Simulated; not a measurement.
The calculation used an electronic-structure code, DFT PBE, scalar-relativistic, plane waves, PAW. Cutoff 420 eV, Γ-centred meshes of about 0.25 Å⁻¹ or finer for metals and 0.3 Å⁻¹ for insulators (2π included), Gaussian smearing. No spin polarisation.

All energies are static (0 K, no zero-point motion).

Two forms of Os₃Au were relaxed alike.

A.

```yaml
crystal:
  lattice:
    - [3.91502, 0.00000, 0.00000]
    - [0.00000, 3.91502, 0.00000]
    - [0.00000, 0.00000, 3.91502]
  atoms:
    - { symbol: Os, position: [0.50000, 0.00000, 0.50000] }
    - { symbol: Os, position: [0.00000, 0.50000, 0.50000] }
    - { symbol: Os, position: [0.50000, 0.50000, 0.00000] }
    - { symbol: Au, position: [0.00000, 0.00000, 0.00000] }
```

B.

```yaml
crystal:
  lattice:
    - [2.76760, 0.00000, 0.00000]
    - [0.00000, 3.89629, 0.00000]
    - [0.00000, 0.00000, 5.61524]
  atoms:
    - { symbol: Os, position: [0.00000, 0.00000, 0.50000] }
    - { symbol: Os, position: [0.50000, 0.50000, 0.72875] }
    - { symbol: Os, position: [0.50000, 0.50000, 0.27125] }
    - { symbol: Au, position: [0.00000, 0.00000, 0.00000] }
```

Question: Which form is favoured at zero pressure, and by what margin per atom?

Answer: B is lower, by 222 meV/atom. A has the Cu3Au (L1_2) type, space group Pm-3m (No. 221), 15.0 Å³/atom and no gap on its mesh; B has Os and Au ordered on fcc sites, space group Pmmm (No. 47), 15.1 Å³/atom and no gap. Even the lower one lies +0.47 eV/atom against the reference forms of the elements (uncorrected), so neither is stable at this level. In A, Os is surrounded by 4 Au at 2.77 Å and 8 Os at 2.77 Å; Au has 12 Os at 2.77 Å. In B, Os on a site of symmetry mmm has 10 Os at 2.71–2.77 Å and 2 Au at 2.81 Å; Os on a site of symmetry mm2 is surrounded by 7 Os at 2.57–2.77 Å, 4 Au at 2.83 Å and 1 Os at 3.05 Å; Au is surrounded by 2 Au at 2.77 Å and 10 Os at 2.81–2.83 Å. Both come from trial cells of a structure search, whose lowest cell (P4/mmm, 15.1 Å³/atom) lies 64 meV/atom below the lower of the two.

Spin–orbit coupling, which can matter for Au and Os, is left out. A magnetic state wasn't ruled out in cells without spin, among them Pm-3m. Trial moments fell under 0.15 μB along the way in Pmmm; another start might hold them. Cells relaxed within their symmetry can be saddle points. Some candidate types were left out of the draw beforehand, so a known form may be missing.

Wall-clock times with 4 atoms in the input, where recorded: PBE single point (2 runs), 5.7 to 16 s each; PBE cell relaxation (3 runs), 29 s to 1.8 min each. They ran on one thread of Arm Neoverse V2. Launch command: `dft run input.yaml --threads 1 --pin off --max-ram 2560MiB --backend cpu --events-out ev --progress --plain --runs-dir out`. The times give a sense of scale, and aren't a controlled comparison. The hosts were shared, so the times are rough. The program was a development build.
